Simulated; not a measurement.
## Trial structures of Cs3LiH4

Cs3LiH4 was placed in 7 structures, borrowed from other compounds or built from prototypes, and relaxed with PBEsol and then r2SCAN+rVV10 in a PAW code, symmetry kept. Energies are static, from a final single point; gaps are the least over its mesh and special points. Computed values alone, no measurements; non-magnetic cells, some hypothetical.

```csv
start,ends in,volume (Å³/atom),"energy, r2SCAN+rVV10 (meV/atom)","gap, r2SCAN+rVV10 (eV)",shaken (PBEsol)
Na3PSe4 type (No. 217),I-43m,25.11,18,unsettled,falls 52 meV
Sr3PbS4 type (No. 47),Pmmm,25.78,95,1.85,falls 101 meV
Ca3MnO4 type (No. 12),C2/m,29.90,45,2.35,falls 38 meV
Ca3CdO4 type (No. 123),P4/mmm,26.36,79,1.76,falls 91 meV
Mn3CdTe4 type (No. 160),R3m,32.18,131,3.03,falls 104 meV
Mg3NiO4 type (No. 221),Pm-3m,27.80,146,0.73,falls 162 meV
Li3SbS4 type (No. 121),I-42m,24.51,0,2.60,falls 15 meV
```
Energies count from the lowest cell; the last column tells what a randomly displaced small cell does when relaxed without symmetry, which tests only the distortions that fit it.

Of the symmetric cells the lowest is the one started from Li3SbS4 type (No. 121), which ends in I-42m (No. 121), 18 meV an atom below the next (Na3PSe4 type (No. 217)). With PBEsol alone and the shaken cells counted, the lowest of the cells computed is the shaken one from Mg3NiO4 type (No. 221) (R3m), about 31 meV an atom below the lowest symmetric cell, that from Li3SbS4 type (No. 121). Other structures, not tried here, could lie lower.

The cells shaken are PBEsol's, whose volumes can differ from those tabled by ten per cent. The falls are PBEsol's, in meV an atom on the shaken cell's own mesh; a cell that falls isn't a minimum, and its place in the table may change once it distorts.

The cells in order of energy (the first three):
- Li3SbS4 type (No. 121): I-42m, 24.51 Å³ an atom. Cs has 4 H at 3.14 Å; Cs has 4 H at 2.91 Å; Li has 4 H at 2.00 Å; H has 1 Li at 2.00 Å and 3 Cs at 2.91–3.14 Å.
- Na3PSe4 type (No. 217): I-43m, 25.11 Å³ an atom. Cs is surrounded by 4 H at 3.01 Å; Li is surrounded by 4 H at 2.06 Å; H is surrounded by 1 Li at 2.06 Å and 3 Cs at 3.01 Å.
- Ca3MnO4 type (No. 12): C2/m, 29.90 Å³ an atom. Cs has 6 H at 3.04–3.18 Å; Cs has 6 H at 3.01–3.37 Å; Li has 2 H at 1.72 Å; H has 5 Cs at 3.01–3.37 Å; H has 1 Li at 1.72 Å and 4 Cs at 3.18–3.24 Å.

The lowest symmetric cell:
```
CELL_PARAMETERS angstrom
-3.53146 3.53146 3.93000
3.53146 -3.53146 3.93000
3.53146 3.53146 -3.93000
ATOMIC_POSITIONS crystal
Cs 0.50000 0.50000 0.00000
Cs 0.75000 0.25000 0.50000
Cs 0.25000 0.75000 0.50000
Li 0.00000 0.00000 0.00000
H 0.73389 0.11588 0.00000
H 0.11588 0.73389 0.00000
H 0.26611 0.26611 0.38199
H 0.88412 0.88412 0.61801
```

Spin-orbit coupling is left out.

Wall-clock times with 8 atoms in the input: r2SCAN+rVV10 single point (7 runs), 8 to 40 s each; PBEsol relaxation (14 runs), 3.6 s to 2.4 min each; r2SCAN+rVV10 relaxation (7 runs), 18 s to 2.1 min each. They ran on 4 threads of various Arm Neoverse and Intel Xeon processors. Launch command: `dft run input.yaml --threads 4 --pin off --max-ram 4608MiB --backend cpu --events-out ev --progress --plain --runs-dir out`. This isn't a like-for-like benchmark. The hosts were shared with other jobs. The program was a development build.
